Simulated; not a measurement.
# NiF3: a trial structure relaxed, part 2 of 2

Aim: relax a trial structure of NiF3 and see where it ends.

DFT PBE, scalar-relativistic, plane waves, PAW.

### Step 4. Final relaxation

The end of the coarse run is made exact in the group found at a tolerance of 0.06 Å and reduced to its primitive cell.

Contents of input.yaml:

```yaml
crystal:
  lattice:
    - [-2.1191158644, 2.1191158644, 2.398225425]
    - [2.1191158644, -2.1191158644, 2.398225425]
    - [2.1191158644, 2.1191158644, -2.398225425]
  atoms:
    - { symbol: Ni, position: [0.5, 0.5, 0.0], spin: 1.89 }
    - { symbol: F, position: [0.0, 0.0, 0.0], spin: 0.45 }
    - { symbol: F, position: [0.5, 0.0, 0.5], spin: 0.45 }
    - { symbol: F, position: [0.0, 0.5, 0.5], spin: 0.45 }
basis:
  ecutwfc: 420
kpoints:
  mp_grid: { grid: [16, 16, 16] }
hamiltonian:
  xc: pbe
scf:
  occupations: { method: gaussian, width: 0.1 }
output:
  forces: true
  stress: true
  eigenvalues: true
  populations: true
magnetization:
  spin_polarized: true
relax:
  adjacent_minimum: "off"
  f_tol: 0.01
  max_steps: 80
  cell: { stress_tol: 0.05 }
```

Run with:

```bash
$ dft run input.yaml --threads 1 --pin off --max-ram 2560MiB --backend cpu --events-out ev --progress --plain --runs-dir out
```

The log of the run, shortened:

```text
Warning: RAYON_NUM_THREADS=1 ignored (pool sized by the plan → 1); use --threads N
[...]
Pseudopotentials: kind: paw
Pseudopotential: Ni, paw, valence charge 18, recommended cutoff 420 eV (normal), Ni.paw
Pseudopotential: F, paw, valence charge 7, recommended cutoff 420 eV (normal), F.paw
Functional definition: PBE
[...]
Crystal: 4 atoms, lattice volume = 43.078 Å³
Basis set: ecut = 420 eV, 849 PW (Γ), exchange–correlation on 54×54×54 points (8 copies of the dense FFT grid, shifted against one another)
Bands: 26, of which v1, the nominal top of the filled ones, is band 20 counted from 1 (19 counted from 0)
Symmetry: 16 space group operations
Space group: I4/mmm (ITA 139), of the structure as read, at distance tolerance 3.5e-5 Å
Magnetic group: BNS 139.531 (UNI 1191), of the structure as read, at distance tolerance 3.5e-5 Å
k-points: 349 of 4096
[...]
Starting moments: Σ|m| = 3.24 μB on 4 of 4 sites
[...]
[... band rows left out ...]
[...]
--- Relaxed structure (3 steps of the walk, 3 accepted, 1 SCFs on fresh bases) ---
  F+E_penalty+E_count = -8259.26266601 eV   max|allowed force component| = 2.810e-29 eV/Å   (the final SCF, on the basis selected at the relaxed cell)
  cell:  # Å, volume = 43.0376 Å³
    - [-2.1204050996879564, 2.1204050996879564, 2.393043176837021]
    - [2.1204050996879564, -2.1204050996879564, 2.393043176837021]
    - [2.1204050996879564, 2.1204050996879564, -2.393043176837021]
  atoms:
    - { symbol: Ni, position: [0.5, 0.5, -8.244322690221228e-36] }
    - { symbol: F, position: [-4.9923882573528e-38, 4.604091392892027e-37, 4.104852567156747e-37] }
    - { symbol: F, position: [0.5, -5.064361612145087e-36, 0.5] }
    - { symbol: F, position: [3.2916971628528266e-37, 0.5, 0.5] }
--- Löwdin populations: 4 sites ---
  site symbol       q [e]    m [muB]
     0     Ni     16.6319     1.7435
     1      F      7.3422     0.5551
     2      F      7.4651     0.3531
     3      F      7.4651     0.3531
  spilling = 0.002455 (of n_electrons = 39.000000)
```

Run time: 2.6 min. Hardware: 1 thread of AMD EPYC 7B13 (Zen 3), shared host; peak memory 0.85 GiB.

Relaxation path:

```
step  energy from step 1 (eV/cell)  largest force component (eV/Å)  pressure (GPa)  volume (Å³)
   1                        0.0000                          0.0000           -0.01        43.08
   2                       -0.0003                          0.0000            0.01        43.05
   3                       -0.0004                          0.0000           -0.01        43.04
   4                       -0.0001                          0.0000           -0.03        43.04
```

Step 1 is the start. Step 4 repeats the geometry before it on a plane-wave basis chosen anew for that cell, so its energy need not be comparable with the rows above.

Lengths and angles in the start's conventional setting:

|  | before | after | change |
| --- | --- | --- | --- |
| a (Å) | 4.238 | 4.241 | +0.1 % |
| b (Å) | 4.238 | 4.241 | +0.1 % |
| c (Å) | 4.796 | 4.786 | -0.2 % |
| volume (Å³/atom) | 10.77 | 10.76 | -0.1 % |
| shortest distance (Å) | 2.119 | 2.120 | +0.1 % |
| space group (0.01 Å) | I4/mmm | I4/mmm | same |

The run keeps the 16 symmetry operations of the start, so it could not have lowered the symmetry.

By site:

| atom | moment in the atom's sphere (μB) | Löwdin electrons |
| --- | --- | --- |
| Ni1 | 1.72 | 16.63 |
| F2 | 0.55 | 7.34 |
| F3 | 0.33 | 7.47 |
| F4 | 0.33 | 7.47 |

### Step 5. Changing settings: dispersion d3bj, mixing.algorithm msr1, mixing.beta 0.5

Contents of input.yaml:

```yaml
crystal:
  lattice:
    - [-2.1204050997, 2.1204050997, 2.3930431768]
    - [2.1204050997, -2.1204050997, 2.3930431768]
    - [2.1204050997, 2.1204050997, -2.3930431768]
  atoms:
    - { symbol: Ni, position: [0.5, 0.5, 0.0], spin: 1.89 }
    - { symbol: F, position: [0.0, 0.0, 0.0], spin: 0.45 }
    - { symbol: F, position: [0.5, 0.0, 0.5], spin: 0.45 }
    - { symbol: F, position: [0.0, 0.5, 0.5], spin: 0.45 }
basis:
  ecutwfc: 420
kpoints:
  mp_grid: { grid: [16, 16, 16] }
hamiltonian:
  xc: pbe
  dispersion: d3bj
scf:
  occupations: { method: gaussian, width: 0.1 }
  mixing: { algorithm: msr1, beta: 0.5 }
output:
  forces: true
  eigenvalues: true
  stress: true
magnetization:
  spin_polarized: true
```

Run with:

```bash
$ dft run input.yaml --threads 1 --pin off --max-ram 2560MiB --backend cpu --events-out ev --progress --plain --runs-dir out
```

The log of the run, shortened:

```text
Warning: RAYON_NUM_THREADS=1 ignored (pool sized by the plan → 1); use --threads N
[...]
[... 4 set-up lines as earlier in the session ...]
[...]
Crystal: 4 atoms, lattice volume = 43.038 Å³
Basis set: ecut = 420 eV, 847 PW (Γ), exchange–correlation on 54×54×54 points (8 copies of the dense FFT grid, shifted against one another)
Bands: 26, of which v1, the nominal top of the filled ones, is band 20 counted from 1 (19 counted from 0)
[... 2 set-up lines as earlier in the session ...]
Magnetic group: BNS 139.531 (UNI 1191), of the structure as read, at distance tolerance 3.5e-5 Å
k-points: 349 of 4096
[...]
Starting moments: Σ|m| = 3.24 μB on 4 of 4 sites
[...]
Absolute magnetization: 3.0475 μB (∫|ρ↑−ρ↓|, with the PAW one-centre terms)
Spin contamination: 0.0037 ħ² per cell (⟨S²⟩ above its minimum at these occupations)
Per-site moments (μB) at R_I (Å): [(1.7206295089623294, 0.8746671036262501), (0.5499676894051316, 0.8746671036262501), (0.33446467985567985, 0.8746671036262501), (0.33446467985567985, 0.8746671036262501)]
Free energy (F): -8259.767010 eV
[...]
E sigma→0 (E₀):  -8259.764503 eV
Entropy (-TS):   -0.005013 eV (-1.253 meV/atom)
Fermi energy:    5.389725 eV
[...]
--- Forces (eV/Å), atoms counted from 1 ---
  atom   1  Ni     0.00000000    -0.00000000     0.00000000
  atom   2  F     -0.00000000     0.00000000     0.00000000
  atom   3  F      0.00000000     0.00000000     0.00000000
  atom   4  F      0.00000000    -0.00000000    -0.00000000
[...]
--- Stress (GPa, compression-positive) ---
       -1.619366       0.000000       0.000000
        0.000000      -1.619366      -0.000000
        0.000000      -0.000000      -1.108476
  P = ⅓ Tr σ = -1.4491 GPa (-14.491 kbar)
--- Band table (eV; the first three rows and the last of 698) ---
[... band rows left out ...]
[...]
```

Wall time 61 s (1 thread of AMD EPYC 7B13 (Zen 3), shared host); peak memory 0.8 GiB.

| run | ending | energy change | pressure (GPa) | gap (eV) | abs. moment (μB) | force (eV/Å) | cycles | time |
| --- | --- | --- | --- | --- | --- | --- | --- | --- |
| step 4 | converged | 0 | 0.0 | 0.00 | 3.05 | 0.00 | - | 2.6 min |
| variant | converged | -126.1 meV/atom (offset of the dispersion model) | -1.4 | 0.00 | 3.05 | 0.00 | 15 | 61 s |

Changing the dispersion term and mixing moves the energy by -126.1 meV/atom, and the pressure goes from 0.0 to -1.4 GPa. Mixing only sets the path, so the shift comes from the other change. The dispersion term adds attraction between atoms and pulls the pressure down.

### Step 6. Summary of results

The summary covers parts 1 to 2. Changes of volume or cell count from the first structure of part 1.

```
                                                              quantity                                                                      value
                                symmetry at the end (tolerance 0.05 Å)                                               space group I4/mmm (No. 139)
                                                     conventional cell  a = 4.241 Å, b = 4.241 Å, c = 4.786 Å, α = 90.00°, β = 90.00°, γ = 90.00°
                                                                volume                                                              10.76 Å³/atom
energy over the elements (uncorrected; H, N, O, F and Cl as molecules)                                                              -0.69 eV/atom
                                                       gap on the mesh                                                               none (metal)
                                                          total moment                                                               3.00 μB/cell
```

What this shows: The space group I4/mmm (No. 139) is kept, and the volume per atom shrinks by 19.2 % from the first guess. A negative formation energy is needed for stability but isn't enough; other structures and compounds were not set against it here. No finished test with a distortion of lower symmetry is shown, so the end may be a saddle point. With one magnetic atom in the cell only ferromagnetic order fits, and no U was applied, so an antiferromagnetic state was not tested. Without a U such compounds often come out metallic though many are antiferromagnetic insulators. Other magnetic orders were not searched.
